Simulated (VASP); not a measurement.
NdTe, 2 atoms in the cell. The structure is cubic, space group Pm-3m (No. 221). The conventional cell has a = 3.778 Å, b = 3.778 Å, c = 3.778 Å, α = 90.00°, β = 90.00°, γ = 90.00°. Around Nd (site symmetry m-3m) lie 8 Te at 3.27 Å. Around Te (site symmetry m-3m) lie 8 Nd at 3.27 Å. The cell comes from a database or a generator and needn't be the stable form of this composition.

```yaml
Program: VASP 6.6.1
Task: single point
Functional: LDA
Potentials_or_basis: VASP PAW PBE potentials, release 64 (Nd, Te)
Cutoff: 520 eV
k_mesh: 5 × 5 × 5
Occupations: gaussian, width 0.05 eV
Spin: collinear spin, random start
Starting_moments: "[1.05, 0.0] μB"
Further_INCAR_settings: ALGO = Fast; EDIFF = 1e-06; NBANDS = 21
```

Potentials or basis: VASP PAW PBE potentials, release 64 (Nd, Te).

Command:

```console
$ cat potpaw_PBE.64/Nd/POTCAR potpaw_PBE.64/Te/POTCAR > POTCAR
$ mpirun -np 1 vasp_std > vasp.out
```

Hardware: 1 thread of AMD EPYC 7571 (shared host).

Problem. How long does it take, and how much memory?

Solution. Run time: 120 s on 1 thread of AMD EPYC 7571, with other jobs on the host, peak memory 0.14 GiB. Counts: scf iterations 34, k points 10.
